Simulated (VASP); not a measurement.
The system is CrN.

```
Cr N
1.0
     2.89625    0.00000    0.00000
    -1.44812    2.50822    0.00000
     0.00000    0.00000    2.82659
Cr N
1 1
Direct
  0.00000 0.00000 0.00000
  0.66667 0.33333 0.50000
```

The cell comes from a database or a generator and needn't be the stable form of this composition.

```yaml
Program: VASP 6.6.1
Task: relaxation of cell and atoms
Functional: rSCAN
Potentials_or_basis: VASP PAW PBE potentials, release 64 (Cr_pv, N)
Cutoff: 600 eV
k_mesh: 11 × 11 × 9
Occupations: gaussian, width 0.05 eV
Spin: collinear spin, ferromagnetic start
Starting_moments: "[3.0, 0.0] μB"
```

At the start: pressure -49.5 GPa; volume 10.27 Å³/atom.

Q: Where does the relaxation end?

A: Over 10 steps the energy falls by 460.3 meV/atom and the volume is 7.97 Å³/atom (-22.4 %); space group P-6m2 (No. 187, to 0.05 Å); moment 0.54 μB per cell.

Step by step:
| step | energy change (eV) | largest force (eV/Å) | pressure (GPa) | volume (Å³) |
| --- | --- | --- | --- | --- |
| 1 | 0.0000 | 0.0000 | -49.53 | 20.53 |
| 2 | 0.6513 | 0.0000 | 165.99 | 12.45 |
| 3 | -0.9075 | 0.0000 | -6.64 | 16.31 |
| 4 | -0.9122 | 0.0000 | -2.96 | 16.13 |
| 5 | -0.9129 | 0.0000 | -0.93 | 16.04 |
| 6 | -0.9203 | 0.0000 | 0.88 | 15.90 |
| 7 | -0.9206 | 0.0000 | 0.66 | 15.92 |
| 8 | -0.9206 | 0.0000 | 0.60 | 15.92 |
| 9 | -0.9204 | 0.0000 | -0.84 | 15.98 |
| 10 | -0.9206 | 0.0000 | 0.26 | 15.94 |

Final structure:
```
Cr N
1.0
     2.67416    0.00000    0.00000
    -1.33708    2.31589    0.00000
     0.00000    0.00000    2.57385
Cr N
1 1
Direct
  0.00000 0.00000 0.00000
  0.66667 0.33333 0.50000
```

Caveat: the volume moved by over 15 % at a fixed basis, so the end points are rough; the PAW data sets were made with another functional, which shifts forces and pressure a little; a cell with one magnetic atom can't hold antiferromagnetic order, which such compounds often take.

The rSCAN cell relaxation behind this (2 atoms in its input) took 7.5 min of wall time on one MPI rank of Intel Xeon 6975P-C (Granite Rapids). The command was `mpirun -np 1 vasp_std > vasp.out`. The host was shared with other jobs, which can slow a run.
